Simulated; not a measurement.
Does the screen's order of CdSe4 cells survive refinement?

All numbers below come from DFT PBE, scalar-relativistic, plane waves, PAW. The screen uses 420 eV, coarse Γ-centred meshes (up to 0.6 Å⁻¹ on the start cell), Gaussian smearing of 0.2 eV, tolerances of 0.08 eV/Å and 0.8 GPa and 16 steps at most, with the symmetry of each start kept. No spin polarisation. Energies are free energies per atom, good to about 0.1 eV/atom between metallic cells, end volumes are rough, and groups of ends are read at 0.1 Å.

The best distinct ends for CdSe4, in the order of the screen (coordination counts Se atoms around Cd (those within 1.25 times the shortest such distance or 1.15 times the sum of covalent radii, 1.27 where that leaves under three; a plus sign parts nearer from farther groups)):

```
cell    form             sites  coordination  k mesh  V (Å³/atom)  ΔF (meV/atom)
   1  P2_1/c  Cd 2a; Se 4e, 4e        Cd 2+2   3×3×2         30.4              0
   2    Pmm2  Cd 1c; Se 2g, 2g          Cd 4   4×2×3         36.9             52
   3    I4/m      Cd 2a; Se 8h          Cd 4   4×4×4         30.6             71
   4  I4/mmm      Cd 2b; Se 8f          Cd 8   4×4×4         27.4             93
   5  I4/mmm      Cd 2b; Se 8g          Cd 8   4×4×4         28.0            105
```

Each was then relaxed again at the same cutoff on a converged mesh (about 0.25 Å⁻¹ or finer for metals, 0.3 Å⁻¹ for insulators) with narrower smearing and tight tolerances.

Question: What do the converged relaxations give?

Answer: The order becomes 1 < 2 < 3 < 5 < 4; relative to cell 1, the largest shift is 32 meV/atom, for cell 4.

| cell | k mesh | smearing (eV) | V (Å³/atom) | ΔE (meV/atom) | shift from the screen (meV/atom) | gap on mesh (eV) |
| --- | --- | --- | --- | --- | --- | --- |
| 1 | 6×6×4 | 0.02 | 29.9 | 0 | 0 | 0.68 |
| 2 | 8×4×6 | 0.10 | 37.0 | 38 | -14 | 0.00 |
| 3 | 8×8×8 | 0.10 | 30.3 | 61 | -10 | 0.00 |
| 4 | 8×8×8 | 0.10 | 27.3 | 125 | 32 | 0.00 |
| 5 | 8×8×8 | 0.10 | 27.8 | 109 | 4 | 0.00 |

Energies count from cell 1; meshes are those of each computed cell. The screen's values are free energies at wide smearing, which favour metallic cells; the refined ones are extrapolated to zero smearing.

For metals, differences of a few meV/atom aren't resolved. Weakly bound directions are ill-defined at this level, which has no dispersion term (Pmm2), and this can change margins and order among such cells. Kohn–Sham gaps at this level usually fall short of measured ones. Some structure types and database cells were kept out of the candidates from the start, so a known form may be missing.

Cost: 10 of the runs behind this (PBE cell relaxation; inputs of 5 to 10 atoms) took 13 s to 4.5 min of wall time each (median 31 s), on one thread of AMD EPYC 9R45 (Zen 5). Launch command: `dft run input.yaml --threads 1 --pin off --max-ram 2560MiB --backend cpu --events-out ev --progress --plain --runs-dir out`. The hosts were shared, and the program was a development build.
